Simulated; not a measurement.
LuCo2Si2, a known structure type with other elements, at an estimated volume

```
Lu Co Si
1.0
     0.00000    4.07279    0.00000
     4.07279    0.00000    0.00000
     2.03640    2.03640   -4.63920
Lu Co Si
1 2 2
Direct
  0.00000 0.00000 0.00000
  0.75000 0.25000 0.50000
  0.25000 0.75000 0.50000
  0.27800 0.27800 0.44400
  0.72200 0.72200 0.55600
```

Method: PBE, spin-orbit coupling; PAW, plane waves to 420 eV, 6×6×6 Γ-centred mesh, fermi-dirac occupations (width 0.1 eV), atoms fixed.

The state carries no moments; the state need not be the lowest.

Formation energy: 0.27 eV an atom against the elements' usual phases (free molecules for gases, crystals otherwise, with no correction for O₂ or N₂), so at this geometry it isn't bound against them. Relaxing would lower it.
Forces: The largest is on Si4 (and as large on other atoms): 4.39 eV/Å, components (0.00, 0.00, 4.39). It makes 97° with the line to a nearest neighbour, Co2 at 2.05 Å.
Charges: Bader charges in e: Lu +1.55, Co -1.55, Si +0.78. In the mean Lu gives up most and Co takes most.
Electronic structure: It is a metal, with about 3.8 states/eV a cell as the mean within 0.25 eV of the Fermi level, mostly Co d (44 %), Lu d (25 %) and Si p (20 %).
Stress: The pressure is 28.6 GPa (compression positive), so with the atoms held at these fractions the cell would first expand; the forces are large, so a full relaxation may end otherwise. The principal stresses 16.3, 34.8, 34.8 GPa differ, so its shape would change too.

Origin: a known structure type with other elements, at an estimated volume, so it need not be a known compound. Caveats: atoms or cell far from equilibrium; the SCF threshold is loose for a stress.

The run behind this (5 atoms in its input) took 3.7 min of wall time on 2 threads (processor not recorded). The program was a development build.
